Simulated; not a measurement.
Trial structures of WF₅: starts and ends

All numbers below come from an electronic-structure code, DFT PBE, scalar-relativistic, plane waves, PAW. All cells share a 420 eV cutoff and Γ-centred k meshes spaced at most about 0.3 Å⁻¹ (about 0.25 or finer for metals, 2π included). Collinear spin in cells that started with moments and kept them past the coarse steps, no spin elsewhere.

Each guess was relaxed in cell and atoms at zero pressure, within the symmetry of its start. All energies are static (0 K, no zero-point motion). Coordination counts F atoms around W (those within 1.25 times the shortest such distance or 1.15 times the sum of covalent radii; a plus sign parts nearer from farther groups).

```tsv
guess	made from	start group	V start (Å³/atom)	end group	V end (Å³/atom)	coordination at the end	gap on mesh (eV)	largest moment (μB)	E over the lowest end (meV/atom)
1	Mg5Bi type	P-62m	16.0	P-62m	9.2	W 6+6	0	-	1025
2	random cell	P6/mmm	15.2	?	?	?	?	?	?
3	random cell	I4/mmm	13.4	I4/mmm	11.9	W 8+4	0	0.6	906
4	BiF5 type	I4/m	12.3	I4/m	18.0	W 6	0	0.4	0
```

Guess 2 as it starts:

```
W F
1.0
     4.27228    0.00000    0.00000
    -2.13614    3.69990    0.00000
     0.00000    0.00000    5.76352
W F
1 5
Direct
  0.00000 0.00000 0.00000
  0.00000 0.00000 0.68057
  0.00000 0.00000 0.31943
  0.50000 0.00000 0.00000
  0.00000 0.50000 0.00000
  0.50000 0.50000 0.00000
```

Problem. Predict the end of this guess and its energy over the lowest end.

Solution. It ends in space group P6/mmm (No. 191), with a = 4.326 Å, c = 6.897 Å, 18.6 Å³/atom and no gap, with moments up to 0.4 μB. It lies 0.53 eV/atom over the lowest end, above guess 4 and below guess 3. Counting F atoms around W, this end has W 2+6 and the lowest (guess 4) has W 6.

```cif
data_structure
_symmetry_space_group_name_H-M 'P 1'
_symmetry_Int_Tables_number 1
_cell_length_a 4.3259
_cell_length_b 4.3259
_cell_length_c 6.8967
_cell_angle_alpha 90.000
_cell_angle_beta 90.000
_cell_angle_gamma 120.000
_cell_volume 111.77
loop_
_atom_site_label
_atom_site_type_symbol
_atom_site_fract_x
_atom_site_fract_y
_atom_site_fract_z
_atom_site_occupancy
W1 W 0.00000 0.00000 0.00000 1
F1 F 0.00000 0.00000 0.73065 1
F2 F 0.00000 0.00000 0.26935 1
F3 F 0.50000 0.00000 0.00000 1
F4 F 0.00000 0.50000 0.00000 1
F5 F 0.50000 0.50000 0.00000 1
```

Energies over the elements count from the elements' standard structures at the same level (F₂ as a molecule), with no fitted energy shifts.

Problem. Is the lowest end bound against the elements?

Solution. Yes: its formation energy is −2.50 eV/atom. A negative formation energy is needed for stability but isn't enough: competing phases decide.

No dispersion correction is applied, so the spacing and binding between layers, chains or molecules are poorly described (I4/m, P6/mmm, I4/mmm), and this can change margins and order among such cells. Spin–orbit coupling, which can matter for W, is left out. In P-62m an odd number of electrons in the primitive cell allows no gap without spin; a larger cell or a magnetic state could open one. A magnetic state wasn't ruled out in cells without spin, among them P-62m. Another magnetic order may lie lower. Cells relaxed within their symmetry can be saddle points. A lower structure may well exist outside this small set. Some structure types and database cells were kept out of the candidates from the start, so a known form may be missing.

Timing: 4 of the runs behind this (PBE cell relaxation; inputs of 6 atoms) needed 37 s to 12 min of wall time each, on one thread of Intel Xeon 6975P-C (Granite Rapids). Launch command: `dft run input.yaml --threads 1 --pin off --max-ram 2560MiB --backend cpu --events-out ev --progress --plain --runs-dir out`. The hosts were shared, so the times are rough. The program was a development build.
